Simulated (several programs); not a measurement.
What each method gives for Zn2TeS (ordering on zincblende)

An ordered 4-atom cell of Zn2TeS on the zincblende lattice (P-4m2), relaxed with r2SCAN in the unnamed code, was computed with several methods. It is tetragonal, P-4m2 (No. 115); conventional cell a = 4.082 Å, c = 5.724 Å, 23.85 Å³ an atom. S has 4 Zn at 2.39 Å; Zn has 2 S at 2.39 Å and 2 Te at 2.60 Å; Te has 4 Zn at 2.60 Å. (Calculated; spin-unpolarised; the phase may be known or hypothetical.)

```
S Zn Te
1.0
     4.08247    0.00000    0.00000
     0.00000    4.08247    0.00000
     0.00000    0.00000    5.72430
S Zn Te
1 2 1
Cartesian
  0.0000 0.0000 0.0000
  0.0000 2.0412 4.4726
  2.0412 0.0000 1.2517
  2.0412 2.0412 2.8622
```

Gaps and times are for a single point on this cell; volume and bulk modulus come from each method's own relaxation or energy curve at fixed shape, which is too stiff where a cell has free coordinates or axes. Times are rough, from shared hosts (Arm Neoverse V1). A dagger marks a closed or tiny gap in a crystal that DFT finds insulating: a failure of the method or a wrong SCF state. A double dagger marks a value from a curve with shape and coordinates held. PM6 (MOPAC), PM7 (MOPAC), GFN1-xTB (tblite), GFN2-xTB (tblite) treat a cluster of cells at its zone centre, which samples few k points: where these miss a band edge, the gap comes out too large for that reason alone. Gaps from k meshes are read at a limited set of points (mesh, symmetry points, PBE's band edges), so each method's own least gap may be somewhat smaller. Force fields have no electrons; where one was fitted to this phase, its volume and modulus reflect the fit. xTB and the PM methods were fitted mostly to molecules, and can miss a solid's gap by electronvolts. Minimal bases can be far off for gaps. Times of the plane-wave ladder aren't listed, since it ran on unlike processors and cards. GLLB-SC's gap includes the derivative discontinuity. G0W0 is at finite bands, cutoff and mesh. d marks a direct gap, i an indirect one (no mark: not told apart), a dash a value that wasn't computed or didn't pass its checks.

```json
{"method": "CdTeZnSeHgS0.sw (LAMMPS)", "kind": "force field", "gap (eV)": "–", "own volume (Å³/atom)": "24.23", "bulk modulus (GPa)": "90‡", "atoms computed": "4", "processor time": "–"}
{"method": "light PBE (260 eV and a coarse mesh)", "kind": "light plane-wave", "gap (eV)": "0.94 d", "own volume (Å³/atom)": "–", "bulk modulus (GPa)": "–", "atoms computed": "4", "processor time": "1.6 s"}
{"method": "PM7 (MOPAC)", "kind": "semi-empirical", "gap (eV)": "6.62", "own volume (Å³/atom)": "–", "bulk modulus (GPa)": "–", "atoms computed": "cluster", "processor time": "–"}
{"method": "GFN1-xTB (tblite)", "kind": "tight binding", "gap (eV)": "0.00†", "own volume (Å³/atom)": "–", "bulk modulus (GPa)": "–", "atoms computed": "cluster", "processor time": "–"}
{"method": "PM6 (MOPAC)", "kind": "semi-empirical", "gap (eV)": "2.22", "own volume (Å³/atom)": "–", "bulk modulus (GPa)": "–", "atoms computed": "cluster", "processor time": "–"}
{"method": "GFN2-xTB (tblite)", "kind": "tight binding", "gap (eV)": "1.20", "own volume (Å³/atom)": "–", "bulk modulus (GPa)": "–", "atoms computed": "cluster", "processor time": "–"}
{"method": "PBE/SZV (CP2K)", "kind": "small basis", "gap (eV)": "1.56 d", "own volume (Å³/atom)": "24.57‡", "bulk modulus (GPa)": "69‡", "atoms computed": "4", "processor time": "–"}
{"method": "PBE", "kind": "semilocal", "gap (eV)": "0.97 d", "own volume (Å³/atom)": "24.59", "bulk modulus (GPa)": "54‡", "atoms computed": "4", "processor time": "–"}
{"method": "PBE/single zeta (GPAW)", "kind": "small basis", "gap (eV)": "1.05 d", "own volume (Å³/atom)": "–", "bulk modulus (GPa)": "–", "atoms computed": "4", "processor time": "–"}
{"method": "r2SCAN", "kind": "semilocal", "gap (eV)": "1.42 d", "own volume (Å³/atom)": "23.85", "bulk modulus (GPa)": "62‡", "atoms computed": "4", "processor time": "–"}
{"method": "PBE/DZVP (CP2K)", "kind": "small basis", "gap (eV)": "0.96 d", "own volume (Å³/atom)": "24.84‡", "bulk modulus (GPa)": "55‡", "atoms computed": "4", "processor time": "–"}
{"method": "GLLB-SC (GPAW)", "kind": "model potential", "gap (eV)": "1.80", "own volume (Å³/atom)": "–", "bulk modulus (GPa)": "–", "atoms computed": "4", "processor time": "–"}
{"method": "PBE+SOC", "kind": "semilocal", "gap (eV)": "0.75 d", "own volume (Å³/atom)": "–", "bulk modulus (GPa)": "–", "atoms computed": "4", "processor time": "–"}
{"method": "HSE06", "kind": "hybrid", "gap (eV)": "1.92 d", "own volume (Å³/atom)": "–", "bulk modulus (GPa)": "–", "atoms computed": "4", "processor time": "–"}
{"method": "PBE0", "kind": "hybrid", "gap (eV)": "2.57 d", "own volume (Å³/atom)": "–", "bulk modulus (GPa)": "–", "atoms computed": "4", "processor time": "–"}
{"method": "G0W0@PBE (120 eV screening cutoff)", "kind": "many-body", "gap (eV)": "1.84", "own volume (Å³/atom)": "–", "bulk modulus (GPa)": "–", "atoms computed": "4", "processor time": "–"}
```

Against HSE06 (1.92 eV) and with closed or daggered gaps left aside, the nearest gap at the points sampled is that of G0W0@PBE (120 eV screening cutoff) (-0.08 eV) and the farthest that of PM7 (MOPAC) (+4.70 eV). HSE06 is only a yardstick of convenience, and nearness to it can be luck.

Volumes against r2SCAN's: CdTeZnSeHgS0.sw (LAMMPS) +1.6 %, PBE +3.1 %.

Only the rows marked +SOC include spin-orbit coupling.
